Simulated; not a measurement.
Put TiPd in P-6m2 (No. 187): Ti on 1f; Pd on 1c. The cell of TiPd is invented: ordered superstructure of hcp (sublattice all; occupants of the shared sites, in ratio, Pd: 1, Ti: 1).

Theory: DFT PBE, scalar-relativistic, plane waves, PAW. Cutoff 420 eV, Γ-centred mesh, Gaussian smearing, no spin polarisation.

The zero of energy is the elements' standard structures at the same level; no fitted shifts are applied.

Question: Give the relaxed lattice parameters and positions.

Answer:

Space group P-6m2 (No. 187). a = 2.901 Å, b = 2.901 Å, c = 4.363 Å, α = 90.00°, β = 90.00°, γ = 120.00°
```csv
atom,site,symmetry,x,y,z
Ti,1f,-6m2,0.6667,0.3333,0.5000
Pd,1c,-6m2,0.3333,0.6667,0.0000
```

Around Ti lie 6 Pd at 2.75 Å and 6 Ti at 2.90 Å; Pd has 6 Ti at 2.75 Å and 6 Pd at 2.90 Å. Another local minimum with the same sites may exist.

Question: And its energy and gap?

Answer: The formation energy is −0.35 eV/atom and the gap on the 24×24×12 mesh of the 2-atom cell is 0 eV (a metal). It lies below the elements, which doesn't yet make it stable against other compounds or structures.

The last run used Gaussian smearing of 0.10 eV. Symmetry constrained the relaxation, so the result can be a saddle point.

Wall times with 2 atoms in the input, where recorded: PBE single point (2 runs), 2.5 to 13 s each; PBE cell relaxation, 5 min. They ran on one thread of Arm Neoverse N1. This isn't a like-for-like benchmark. The hosts were shared, and the program was a development build.
